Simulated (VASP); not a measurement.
Crystal: MnO.

```
Mn O
1.0
     2.96949    0.00000    0.00000
    -1.48474    2.57165    0.00000
     0.00000    0.00000    2.89807
Mn O
1 1
Direct
  0.00000 0.00000 0.00000
  0.66667 0.33333 0.50000
```

Measurements of this composition are mostly on another form, of space group No. 225.

Base run:

```yaml
Program: VASP 6.6.1
Functional: PBE
Potentials_or_basis: VASP PAW PBE potentials, release 64 (Mn_pv, O)
Cutoff: 520 eV
k_mesh: 7 × 7 × 7
Occupations: gaussian, width 0.05 eV
Spin: non-collinear spin, random start
Starting_moments: "[[0.36, 1.799, -2.076], [0.0, 0.0, 0.0]] μB"
Hubbard_terms: Mn d U = 2 eV
```

Its results: band gap on the k mesh none (metal or under the smearing width); pressure 5.0 GPa.

**Question.** The run is repeated on the same cell with these changes: spin from non-collinear spin, random start to no spin polarisation; further incar settings from ALGO = Normal; EDIFF = 1e-06; NBANDS = 31 to ALGO = Fast; EDIFF = 1e-06; NBANDS = 16. What comes out?

**Answer.** Band gap on the k mesh none (metal or under the smearing width); pressure -30.8 GPa.

Caveats: a cell with one magnetic atom can't hold antiferromagnetic order, which such compounds often take (some runs); the pressure on the cell as given is tens of GPa (some runs); an odd number of electrons without spin polarisation forces a metal (some runs); a magnetic or distorted state may lie lower (some runs); U without spin polarisation on a metal has little footing (some runs).

Time and hardware: of two timed runs behind this (PBE+U single point; inputs of 2 atoms), the shorter needed 36 s of wall time and the longer 7.4 min, on one MPI rank of Intel Xeon Platinum 8488C (Sapphire Rapids). Launch command of the longer: `mpirun -np 1 vasp_ncl > vasp.out`. The hosts were shared, so the times are rough.
